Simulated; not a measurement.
A surface is cut from this relaxed crystal of HfB2:

```
Hf B
1.0
     3.14517    0.00000    0.00000
    -1.57258    2.72380    0.00000
     0.00000    0.00000    3.48703
Hf B
1 2
Direct
  0.00000 0.00000 0.00000
  0.33333 0.66667 0.50000
  0.66667 0.33333 0.50000
```

Miller indices refer to the conventional cell of P6/mmm (No. 191), a = 3.145 Å, b = 3.145 Å, c = 3.487 Å, α = 90.00°, β = 90.00°, γ = 120.00°.

The (110) slab of 7 planes, 9.4 Å thick with 15 Å of vacuum as cut; outer planes HfB2 (top) and HfB2 (bottom).

All numbers below come from DFT PBE, scalar-relativistic, plane waves, PAW. Cutoff 420 eV; k points 10×7×1 on the computed 21-atom cell (Γ-centred); Gaussian smearing, width 0.10 eV; no spin polarisation. The cell repeats along c with a dipole correction in the vacuum.

The work function is left out: read from the slab's Fermi level and from the bulk's it differs by over 0.3 eV, so the slab is too thin for it.

With the atoms at the bulk's places:

For the slab as cut, the surface energy (mean of both faces) is 3.75 J/m².

Task: What changes when all atoms relax?

Result: The energy falls by 0.108 J/m² a face, and the largest move is 0.07 Å.

* Surface energy (mean of both faces): 3.64 J/m²

| plane (bottom to top) | atoms | spacing to next, bulk (Å) | relaxed (Å) | change (%) | rumpling (Å) |
| --- | --- | --- | --- | --- | --- |
| 1 | HfB2 | 1.573 | 1.527 | -2.9 | 0.122 |
| 2 | HfB2 | 1.573 | 1.601 | +1.8 | 0.002 |
| 3 | HfB2 | 1.573 | 1.577 | +0.3 | 0.004 |
| 4 | HfB2 | 1.573 | 1.577 | +0.3 | 0.000 |
| 5 | HfB2 | 1.573 | 1.601 | +1.8 | 0.004 |
| 6 | HfB2 | 1.573 | 1.527 | -2.9 | 0.002 |
| 7 | HfB2 |  |  |  | 0.122 |

Slabs this thin can still miss converged surface energies by a few hundredths of a J/m² and work functions by about a tenth of an eV.

Spin-orbit coupling is left out, which matters for the bands of heavy elements.

Worked out: the slab's 21 atoms lie 8.630 eV above the same atoms in the bulk. Shared over two faces of 19.00 Å² this is 227.1 meV/Å², and 1 eV/Å² is 16.02 J/m², which gives 3.64 J/m². The top two spacings change in opposite senses (-2.9 and +1.8 %). The top plane, flat in the bulk, buckles with Hf 0.12 Å above B.

Relaxation recovers only a small part of the surface energy, so the cost of this face lies mainly in the bonds cut. The boron honeycomb sheets stand perpendicular to the surface and end in armchair edges. Exposing them breaks strong B–B σ bonds as well as Hf–B bonds, and small displacements cannot replace either.

The buckling, with Hf outside B, is opposite to the usual rumpling of an ionic surface, where the cation sinks and the anion stands proud. This suggests that the covalent boron network sets the pattern: edge B atoms, having lost a B neighbour, probably pull inward to strengthen their remaining back bonds. The contraction of the outer spacing and the expansion beneath it fit this rebonding, and the buckling is almost wholly confined to the outermost plane.

Because both faces are equivalent and the slab is stoichiometric, the surface energy doesn't depend on the Hf or B chemical potential. Whether a reconstruction with a larger surface period, or a Hf- or B-enriched termination, would lie lower remains open.

Wall times, where recorded: PBE cell relaxation (3 atoms), 7.6 s; PBE single point (2 runs, 3 to 21 atoms), 3.1 to 51 s each; PBE relaxation (21 atoms), 5.8 min. They ran on 4 threads of Arm Neoverse V2. Launch command: `dft run input.yaml --threads 4 --pin off --max-ram 10240MiB --backend cpu --events-out ev --progress --plain --runs-dir out`. The times give a sense of scale, and aren't a controlled comparison. The hosts were shared with other jobs. The program was a development build.
